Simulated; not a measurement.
Here is a calculation.

The input input.yaml:

```yaml
crystal:
  lattice:
    - [0.0, 2.88157, 2.88157]
    - [2.88157, 0.0, 2.88157]
    - [2.88157, 2.88157, 0.0]
  atoms:
    - { symbol: Ti, position: [0.0, 0.0, 0.0] }
    - { symbol: As, position: [0.75, 0.75, 0.75] }
hamiltonian:
  xc: r2scan
  pseudopotentials: { kind: paw }
  hubbard: { sites: [{ species: Ti, l: d, u_eff: 1.0 }] }
kpoints:
  mp_grid: { grid: [8, 8, 8] }
scf:
  occupations: { method: fermi_dirac, width: 0.05 }
output:
  forces: true
  stress: true
  eigenvalues: true
  write_density: true
  write_potential: true
  elf: true
  volumetric_format: npy
relax:
  f_tol: 0.01
  max_steps: 40
  cell: { stress_tol: 0.05 }
```

Potentials or basis: built-in PAW.

Run with:

```console
$ dft run input.yaml --threads 2 --pin off --max-ram 5632MiB --backend cpu --events-out ev --progress --plain --runs-dir out
```

Problem. Predict the space group after relaxing (to 0.05 Å).

Solution. F-43m (No. 216).

Problem. Estimate the relaxed cell.

Solution. a = 4.069 Å, b = 4.069 Å, c = 4.069 Å, α = 60.00°, β = 60.00°, γ = 60.00°.

Problem. Predict the relaxed volume.

Solution. 23.82 Å³/atom.

Problem. Estimate the band gap on the k mesh.

Solution. None (metal or under the smearing width).

Eigenvalues of the final occupation matrices:
```csv
site,spin,trace,eigenvalues
site 1,1,1.34,0.12 0.12 0.37 0.37 0.37
```

Caveat: U without spin polarisation on a metal has little footing; the PAW data sets come from PBE, with cores solved anew for the run's functional, which leaves a small shift of forces and pressure; the U is typed as a test and isn't derived for this compound.

Run time: the r2SCAN+U cell relaxation behind this (2 atoms in its input) took 11 s of wall time on 2 threads of Intel Xeon Platinum 8375C (Ice Lake), with a peak memory of 0.56 GiB. The host was shared with other jobs. The program was a development build.
